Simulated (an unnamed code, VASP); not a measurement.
# Cross-check of K (K(100)) between VASP and the unnamed code

One calculation is typed for both programs; each brings its own data sets and cutoff. How far apart do they land?

Main program and level: unnamed code; plane waves, with VASP 6.6.1 beside it; single point at PBE, single point at LDA and single point at r2SCAN.

### Step 1. The starting structure

The cell holds 7 atoms: 7 K. Cell: a = 5.230 Å, b = 5.230 Å, c = 23.690 Å, α = 90.0°, β = 90.0°, γ = 90.0°. Vacuum lies along c.

### Step 2. The unnamed code: single point, PBE

The unnamed code runs on its default PAW (the set named soft_2) files.

A single point gives forces, pressure and levels at one fixed geometry, so differences don't come from the geometry; what else differs is listed under the comparison.

Contents of input.yaml:

```yaml
crystal:
  lattice:
    - [5.23, 0.0, 0.0]
    - [0.0, 5.23, 0.0]
    - [0.0, 0.0, 23.69]
  atoms:
    - { symbol: K, position: [0.0, 0.0, 0.168847615] }
    - { symbol: K, position: [0.5, 0.5, 0.2792317434] }
    - { symbol: K, position: [0.0, 0.0, 0.3896158717] }
    - { symbol: K, position: [0.5, 0.5, 0.5] }
    - { symbol: K, position: [0.0, 0.0, 0.6103841283] }
    - { symbol: K, position: [0.5, 0.5, 0.7207682566] }
    - { symbol: K, position: [0.0, 0.0, 0.831152385] }
hamiltonian:
  xc: pbe
  pseudopotentials: { kind: paw }
kpoints:
  mp_grid: { grid: [5, 5, 1] }
scf:
  occupations: { method: methfessel_paxton, width: 0.1 }
  n_extra_bands: 5
efield:
  axis: 3
  dipole_correction: true
  ramp_width: 0.04
output:
  forces: true
  eigenvalues: true
```

On the command line:

```sh
$ dft run input.yaml --threads 4 --pin off --max-ram 9216MiB --backend cpu --events-out ev --progress --plain --runs-dir out
```

Numbers of over 12 decimals in the logs are rounded to 6 here.

The log of the run:

```text
scf.n_extra_bands = 5 over 32 filled bands (N_el = 63.0): the run solves 37 bands
Engine: dft, aarch64-unknown-linux-gnu
Pseudopotentials: kind: paw
Pseudopotential: K, paw, valence charge 9, recommended cutoff 420 eV (normal), K.paw
Functional definition: PBE
  parameter kappa = 0.804
  parameter beta = 0.066725
  exchange = pbe_x(kappa = kappa, mu = beta*pi^2/3)
  correlation = pbe_c(beta = beta)
Crystal: 7 atoms, lattice volume = 647.990 Å³
Basis set: ecut = 420 eV, 12743 PW (Γ), exchange–correlation on 72×72×320 points (8 copies of the dense FFT grid, shifted against one another)
Bands: 37, of which v1, the nominal top of the filled ones, is band 32 counted from 1 (31 counted from 0)
Symmetry: 8 space group operations
k-points: 6 of 25
Non-local potential: K, projectors of the file, l = 0: 3, l = 1: 2, l = 2: 2
PAW form: soft (Blöchl's): semilocal exchange-correlation on the pseudo side does not see the compensation charge
PAW one-centre angular grid: K, 110 points (default); XC on 64 Gauss nodes
Initial density: superposition of atomic densities (neutral atoms: chi_scale 0, normalization atom), corrected by the library's trained network
Initial wavefunctions: pseudopotential atomic-orbital guess
Functional: x = pbe(κ = 0.804, μ = 0.219515), c = pbe(β = 0.066725)
SCF iter   1: F=—  HF=-10764.069762 eV  |F-HF|=—  |Δ(HF+E_count)|=         —  Δρ=4.81e-4  dr2=5.13e-2  ethr=1.77e-3  p=0.000 e·Å  D=1.10e-14 V/Å  ΔV_dip=-0.00 eV  dr2_dipole=5.35e-7  V_vac-E_F(+/−)=2.09/2.11 eV  ⟨swp⟩=10.5  Hψ=952  notcnv=0
efield: sawtooth ramp at fractional position 0.9800 (placed from the atoms, in the widest stretch of the axis that holds none; the zero of the levels goes with the place), width 0.0400; the density the first Hamiltonian is built on has a dipole p = 0.000 e·Å; the dipole correction subtracts the counter field D = 1.10e-14 V/Å, which shifts the + side's vacuum level by -0.00 eV against the − side's; the planar-averaged density in the ramp window peaks in size at 1.7e-3 e/Å³
preconditioner: auto → LDOS  [insulator: Δε(μ)=0.093 eV  Ē_g=1.562 eV  σ=0.100 eV  W_gap=0.69  n_scr=76 (ndim 8)  ℏωp=3.9 eV  f_vac=0.193  D(μ)=6.05/eV (n_scr^D=20)  ε∞_Penn≈7.1  β→1.0]
SCF iter   2: F=—  HF=-10764.071733 eV  |F-HF|=—  |Δ(HF+E_count)|=   1.97e-3  S|Δr|=    0.00e0  Δρ=2.88e-4  dr2=2.85e-3  ethr=8.14e-5  p=-0.000 e·Å  D=-3.03e-6 V/Å  ΔV_dip=0.00 eV  dr2_dipole=3.83e-7  V_vac-E_F(+/−)=2.17/2.20 eV  ⟨swp⟩=2.2  Hψ=297  notcnv=0
SCF iter   3: F=—  HF=-10764.072295 eV  |F-HF|=—  |Δ(HF+E_count)|=   5.62e-4  S|Δr|=    0.00e0  Δρ=3.25e-4  dr2=1.46e-3  ethr=4.53e-6  p=-0.000 e·Å  D=-1.25e-6 V/Å  ΔV_dip=0.00 eV  dr2_dipole=1.76e-8  V_vac-E_F(+/−)=2.20/2.23 eV  ⟨swp⟩=2.2  Hψ=372  notcnv=0
SCF iter   4: F=—  HF=-10764.072129 eV  |F-HF|=—  |Δ(HF+E_count)|=   1.66e-4  S|Δr|=    0.00e0  Δρ=5.89e-5  dr2=2.14e-4  ethr=2.32e-6  p=-0.000 e·Å  D=-1.00e-6 V/Å  ΔV_dip=0.00 eV  dr2_dipole=3.21e-9  V_vac-E_F(+/−)=2.22/2.25 eV  ⟨swp⟩=2.0  Hψ=371  notcnv=0
SCF iter   5: F=—  HF=-10764.072207 eV  |F-HF|=—  |Δ(HF+E_count)|=   7.75e-5  S|Δr|=    0.00e0  Δρ=2.91e-5  dr2=2.50e-5  ethr=3.40e-7  p=-0.000 e·Å  D=-2.49e-7 V/Å  ΔV_dip=0.00 eV  dr2_dipole=6.18e-11  V_vac-E_F(+/−)=2.24/2.27 eV  ⟨swp⟩=2.8  Hψ=341  notcnv=0
SCF iter   6: F=—  HF=-10764.072196 eV  |F-HF|=—  |Δ(HF+E_count)|=   1.13e-5  S|Δr|=    0.00e0  Δρ=1.88e-5  dr2=3.04e-6  ethr=3.98e-8  p=0.000 e·Å  D=4.37e-8 V/Å  ΔV_dip=-0.00 eV  dr2_dipole=1.78e-11  V_vac-E_F(+/−)=2.25/2.28 eV  ⟨swp⟩=2.5  Hψ=379  notcnv=0
SCF iter   7: F=—  HF=-10764.072196 eV  |F-HF|=—  |Δ(HF+E_count)|=   2.47e-7  S|Δr|=    0.00e0  Δρ=3.78e-6  dr2=2.11e-7  ethr=4.83e-9  p=0.000 e·Å  D=8.91e-8 V/Å  ΔV_dip=-0.00 eV  dr2_dipole=3.01e-12  V_vac-E_F(+/−)=2.25/2.28 eV  ⟨swp⟩=2.2  Hψ=402  notcnv=0
SCF iter   8: F=-10764.072196 eV  HF=-10764.072196 eV  |F-HF|=3.86e-9  |Δ(HF+E_count)|=   1.54e-7  S|Δr|=    0.00e0  Δρ=1.98e-6  dr2=3.77e-8  ethr=1.59e-10  p=0.000 e·Å  D=6.72e-8 V/Å  ΔV_dip=-0.00 eV  dr2_dipole=4.00e-14  V_vac-E_F(+/−)=2.25/2.29 eV  ⟨swp⟩=9.7  Hψ=1004  notcnv=0
WARN: efield: at this solve's end the planar-averaged density reaches 1.79e-3 e/Å³ inside the ramp window [0.9378, 0.0622] (bound 1e-5 e/Å³); the window's nearer edge stands 2.53 Å from this solve's nearest atom along the axis. Its work functions, free energy, forces, stress, dipole, levels and responses can be off, and this figure does not tell by how much. The cell may have no vacuum along `efield.axis`. A short vacuum, a low `basis.ecutwfc` or `basis.ecutrho_ratio` and negative occupations (`scf.occupations.method`) can put density there. See the manual's quickstart, § The vacuum guard
SCF 1 converged in 8 iterations: F = -10764.072196 eV  dr2 = 3.77e-8
  greatest PAW one-centre occupation: 0.988 electrons in one spin orbital (limit 2), on the K atom at site 3 (counted from 0), in its partial waves of l = 0
SCF converged after 8 iterations
Stability not checked: this state was not tested for a lower state beside it, because cold or Methfessel-Paxton smearing, or corrected tetrahedra, fill the levels in a way that the test cannot read (fill_not_monotonic; see scf.lower_state_search)
Free energy (F): -10764.072196 eV
Harris-Foulkes:  -10764.072196 eV  (|F-HF|=3.86e-9)
Internal energy: -10764.074867 eV  (E = F + TS)
E sigma→0 (E₀):  -10764.072864 eV
Entropy (-TS):   0.002671 eV (0.382 meV/atom)
Fermi energy:    1.012515 eV
Dipole field:    D = -0.000000 V/Å  (p = -0.000000 e·Å, saw-weighted, corrected)
Work function:   Φ+ = 2.2552 eV (in doubt: plateau slope 3.7e-1 eV/Å)   Φ− = 2.2854 eV (in doubt: plateau slope 3.1e-1 eV/Å)
Levels:          The Fermi level and band energies are counted from a zero that moves with the ramp; work functions are not
Vacuum region:   at the solve's end the planar-averaged density reaches 1.79e-3 e/Å³ inside the ramp window [0.9378, 0.0622] (bound 1e-5 e/Å³)
--- Per-component energies (eV) ---
  E_band       = -1054.361886
  E_kinetic    = 1765.015909
  E_local      = -8093.075082  (includes V_loc(G=0)·N_el)
  E_nonlocal   = 90.581014
  E_hartree    = 3263.038721
  E_xc         = -935.868794
  E_vxc        = -1140.702654  (∫ρ·V_xc dr)
  E_paw        = -5472.926378  (= ΣΔE_a)
  E_vpaw       = -202.264549  (= ΣTr[D̂ρ^β])
  E_aug_tail   = -0.000024  (compensation charges beyond the density's cutoff)
  E_efield     = 0.000000  (sawtooth field / dipole correction)
  E_vefield    = 0.000000  (∫n·V_field dr)
  E_ewald      = -1380.840233
  E_smearing   = 0.002671  (= −TS)
  E_closure    = 0.000000  (closes the sum)
  Σ components = -10764.072196   (vs F -10764.072196, Δ=0.00e0)
--- Forces (eV/Å), atoms counted from 1 ---
  atom   1  K     -0.00000000    -0.00000000    -0.05241572
  atom   2  K      0.00000000    -0.00000000     0.00579027
  atom   3  K      0.00000000    -0.00000000     0.00535796
  atom   4  K     -0.00000000    -0.00000000    -0.00000006
  atom   5  K     -0.00000000     0.00000000    -0.00535804
  atom   6  K     -0.00000000     0.00000000    -0.00579033
  atom   7  K      0.00000000     0.00000000     0.05241584
  max |Σ_I F_I| component: 8.90e-8 eV/Å
--- Band table (eV; the first three rows and the last of 6) ---
  k-point 0: bands = [... 28 lower, -1.1395, -0.8582, -0.4109, 0.2160, 0.7640, 1.6207, 1.9220, 2.6884, ... 1 higher]
  k-point 1: bands = [... 28 lower, -0.8886, -0.6128, -0.1744, 0.4411, 0.9762, 1.8157, 2.0638, 2.1779, ... 1 higher]
  k-point 2: bands = [... 28 lower, -0.1679, 0.0914, 0.5024, 0.9227, 1.0739, 1.1596, 1.4770, 1.6471, ... 1 higher]
  k-point 5: bands = [... 28 lower, 0.7135, 0.9629, 1.3542, 1.6343, 1.7692, 1.8593, 1.9208, 1.9366, ... 1 higher]
```

Run time: 3.1 s. Hardware: 4 threads of Arm Neoverse V2, shared host; peak memory 0.79 GiB.

(Continued in part 2 of 3.)

[Lines on the potential files, build, host, timing and source positions are cut from VASP's logs without a mark.]

[Logs are printed without paths, hosts, clocks, repeated set-up lines and the standing remarks that a program may print on its own settings, such as how far it seeks lower states.]

[Hosts, paths, dates, database ids (printed as entryN), source tags and the programs' standing remarks are cut or masked in the printed files.]
